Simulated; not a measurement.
Two free-standing sheets computed with a plane-wave code: HfO2 (1T monolayer, relaxed with r2SCAN, a = 3.232 Å); ZrO2 (1T monolayer, relaxed with r2SCAN, a = 3.266 Å). Levels count from the vacuum; they are Kohn-Sham or hybrid levels of free sheets, without interface dipoles, strain from stacking or quasiparticle shifts. Computed values alone, no measurements; non-magnetic cells, some hypothetical.

```tsv
level	HfO2 valence top (eV)	HfO2 conduction bottom (eV)	ZrO2 valence top (eV)	ZrO2 conduction bottom (eV)
PBE	-7.81	-2.88	-7.79	-3.32
r2SCAN	-8.21	-2.74	-8.17	-3.19
HSE06	-8.96	-2.35	-8.92	-2.79
PBE0	-9.36	-1.98	-9.32	-2.42
```

**Work out the band offsets of the pair with HSE06.** Valence offset: -8.92 − (-8.96) = 0.04 eV, with ZrO2 on top. Conduction offset: |-2.35 − (-2.79)| = 0.44 eV, with ZrO2 lower.

**Which type of alignment is that, and where do carriers collect?** Type I: both edges of ZrO2 lie inside the gap of HfO2, so electrons and holes collect in ZrO2. One offset is under 0.1 eV, so the type isn't safe. All levels in the table give this type.

**What is the lattice mismatch?** (3.266 − 3.232)/3.232 = +1.1 %, small enough for a commensurate stack with little strain.

**Do the edges of ZrO2 straddle the water redox levels at pH 0, −4.44 and −5.67 eV?** The conduction bottom, -2.79 eV, lies 1.65 eV above H⁺/H₂, and the valence top, -8.92 eV, 3.25 eV below O₂/H₂O: yes, before overpotentials and solvation.

No spin-orbit coupling is included; it can move band edges with weight on the heavy atoms by tenths of an eV.

Where an edge lies off the special points, it is a point of the mesh or the k point where a search put PBE's edge or least direct gap, reused for the other functionals, whose own edges may lie a little apart; PBE's own value is read along its path and can be a few hundredths of an eV high.

The meshes of the hybrids are coarse, so their gaps aren't converged to the digits shown.

Wall-clock times with 3 atoms in the input, where recorded: PBE band structure, 4.3 s on 2 threads; r2SCAN single point, 8.1 s on 2 threads; r2SCAN relaxation, 28 s on one NVIDIA H100 GPU, with 2 threads; PBE relaxation, 45 s on one NVIDIA H100 GPU, with 2 threads; PBE0 single point, 59 s on one NVIDIA H100 GPU, with 2 threads; HSE06 single point, 73 s on one NVIDIA H100 GPU, with 2 threads. They ran on 2 threads of AMD EPYC 7R13 (Zen 3), plus one NVIDIA H100 GPU for 4 of the runs. The times give a sense of scale, and aren't a controlled comparison. The hosts were shared with other jobs. The program was a development build.
